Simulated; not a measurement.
# BaCeO3 (perovskite): zero-pressure volume and bulk modulus with PBEsol

One table from this session's results is given with a row withheld; the runs are named, their logs left out.

Method: DFT PBEsol, scalar-relativistic, plane waves, PAW.

1 further run of the same task is left out (it didn't finish). Runs told in other sessions of the task aren't counted.

### The starting structure

Symmetry: Pm-3m, No. 221, cubic system. The conventional cell has a = 4.377 Å, b = 4.377 Å, c = 4.377 Å, α = 90.00°, β = 90.00°, γ = 90.00°. Ba (site symmetry m-3m) has 12 O at 3.10 Å in its first shell of neighbours. Ce (site symmetry m-3m) has 6 O at 2.19 Å in its first shell of neighbours. O (site symmetry 4/mmm) has 2 Ce at 2.19 Å and 4 Ba at 3.10 Å in its first shell of neighbours.

Structure file:

```
Ba Ce O
1.0
     4.37700    0.00000    0.00000
     0.00000    4.37700    0.00000
     0.00000    0.00000    4.37700
Ba Ce O
1 1 3
Direct
  0.00000 0.00000 0.00000
  0.50000 0.50000 0.50000
  0.00000 0.50000 0.50000
  0.50000 0.50000 0.00000
  0.50000 0.00000 0.50000
```

An earlier run on this cell at PBE gave 7.89 GPa at 16.771 Å³/atom (6×6×6 mesh), gap on the mesh 2.39 eV. The cell is compressed at this level.

Set-up of the first run:

Input file input.yaml:

```yaml
crystal:
  lattice:
    - [4.3769977271, 0.0, 0.0]
    - [0.0, 4.3769977271, 0.0]
    - [0.0, 0.0, 4.3769977271]
  atoms:
    - { symbol: Ba, position: [0.0, 0.0, 0.0] }
    - { symbol: Ce, position: [0.5, 0.5, 0.5] }
    - { symbol: O, position: [0.0, 0.5, 0.5] }
    - { symbol: O, position: [0.5, 0.5, 0.0] }
    - { symbol: O, position: [0.5, 0.0, 0.5] }
basis:
  ecutwfc: 420
  ecutrho_ratio: 4
kpoints:
  mp_grid: { grid: [6, 6, 6] }
hamiltonian:
  xc: pbesol
scf:
  occupations: { method: gaussian, width: 0.05 }
output:
  forces: true
  stress: true
  eigenvalues: true
```

The run is started by

```bash
$ dft run input.yaml --threads 8 --pin off --max-ram 12288MiB --backend cpu --events-out ev --progress --plain --runs-dir out
```

Among the steps run: At the given cell; Stepping to 17.136 Å³/atom; Stepping to 17.203 Å³/atom; Volume × 0.98 of the new zero; Volume × 1.02 of the new zero; Volume × 0.96 of the new zero; Volume × 1.04 of the new zero.

One table of the session follows, with a row left open; its other results are not shown here.

It belongs to the step «Energy and pressure against volume». 

| volume (Å³/atom) | energy (meV/atom) | pressure (GPa) |
| --- | --- | --- |
| 16.515 | 11.23 | 5.41 |
| 16.859 | ? | ? |
| 17.203 | 0.00 | 0.00 |
| 17.547 | 2.61 | -2.31 |
| 17.891 | 9.70 | -4.38 |

Estimate the missing values for volume (Å³/atom) = 16.859.

Worked estimate for «energy (meV/atom)». A straight line through the neighbours (16.515, 11.23) and (17.203, 0.00) gives 11.23 + (0.00 − 11.23) × (16.859 − 16.515) / (17.203 − 16.515) = 5.61; a parabola fitted to 3 rows on both sides gives 2.87.

The run gave: energy (meV/atom): 2.75; pressure (GPa): 2.56. In «energy (meV/atom)» the line misses by +2.86 and the parabola by +0.12.

Wall times with 5 atoms in the input, where recorded: PBE single point, 0.73 s; PBEsol single point (7 runs), 0.76 to 0.82 s each. They ran on 8 threads of Arm Neoverse V1. This isn't a like-for-like benchmark. The hosts were shared, so the times are rough. The program was a development build.
